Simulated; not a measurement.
TaN: density of states with r2SCAN

TaN:

```xyz
2
Lattice="0.0000 2.4911 2.4911 2.4911 0.0000 2.4911 2.4911 2.4911 0.0000" Properties=species:S:1:pos:R:3 pbc="T T T"
Ta    0.0000    0.0000    0.0000
N     1.2456    1.2456    1.2456
```

The cell comes from a database or a generator and needn't be the stable form of this composition.

| Quantity | Value |
| --- | --- |
| Program | unnamed code |
| Task | density of states |
| Functional | r2SCAN |
| Potentials or basis | built-in PAW |
| Cutoff | 500 eV (not typed: the program's choice for these potentials) |
| k mesh | 9 × 9 × 9 |
| Occupations | fermi-dirac, width 0.05 eV |
| Spin | no spin polarisation |

* Pressure: -29.4 GPa
* Band gap on the k mesh: none (metal or under the smearing width)
* Density of states at the Fermi level: 1.30 states/eV per cell

Levels at points of the mesh, in eV from the Fermi level:
```
           k point  band 7  band 8  band 9  band 10  band 11  band 12
(0.00, 0.00, 0.00)   -6.51   -6.51   -1.40     0.43     0.43     5.03
```

States per cell in windows of 1 eV (zero at the Fermi level; states under -8 eV left out):
```tsv
from (eV)	total
-8.0	0.94
-7.0	2.05
-6.0	2.61
-5.0	0.40
-4.0	0.00
-3.0	0.37
-2.0	0.72
-1.0	0.81
0.0	2.19
1.0	1.90
2.0	0.15
3.0	2.29
4.0	1.96
5.0	0.86
6.0	0.32
7.0	0.46
```

It took 3.7 s on 2 threads of Intel(R) Xeon(R) Processor @ 2.70GHz, with other jobs on the host, peak memory 0.43 GiB.

Caveat: the pressure on the cell as given is tens of GPa; the PAW data sets come from PBE, with cores solved anew for the run's functional, which leaves a small shift of forces and pressure. The run has no spin-orbit coupling, so splittings on Ta are missing.
